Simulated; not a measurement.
A crystal relaxed with r2SCAN in a plane-wave code has space group P4/mmm (No. 123) and a = 4.117 Å, c = 5.839 Å.

| atom | site | x | y | z |
| --- | --- | --- | --- | --- |
| Xx | 1a | 0.0000 | 0.0000 | 0.0000 |
| La | 1b | 0.0000 | 0.0000 | 0.5000 |
| As | 1d | 0.5000 | 0.5000 | 0.5000 |
| La | 1c | 0.5000 | 0.5000 | 0.0000 |

The r2SCAN gap is direct at Γ: 0.03 eV. (With 0.02 eV of smearing so small a gap leaves both edges partly filled, and it could close between the points sampled.) The HSE06 gap is direct at Γ: 0.13 eV. Meshes: r2SCAN 6×6×4, HSE06 4×4×4.

Question: Which element is Xx?
A. Sb
B. P
C. Bi
D. N

Answer: D. Xx is N: an ordered 4-atom cell of La2AsN on the rocksalt lattice (P4/mmm). N is surrounded by 6 La at 2.91–2.92 Å; La is surrounded by 4 As at 2.91 Å and 2 N at 2.92 Å; As is surrounded by 6 La at 2.91–2.92 Å; La is surrounded by 4 N at 2.91 Å and 2 As at 2.92 Å.

Values at 0 K without nuclear motion; spin polarisation is off, and the phase may be a hypothetical one.

The runs are scalar-relativistic, without spin-orbit coupling.

The meshes of the hybrids are coarse, so their gaps aren't converged to the digits shown.

Run times: 5 timed runs behind this (inputs of 4 atoms) needed 11 s to 4.2 min of wall time each (median 45 s), on 2 threads of Arm Neoverse N1. Among them: r2SCAN single point, 17 s; r2SCAN relaxation, 47 s; HSE06 single point, 4.2 min. This isn't a like-for-like benchmark. The hosts were shared, and the program was a development build.
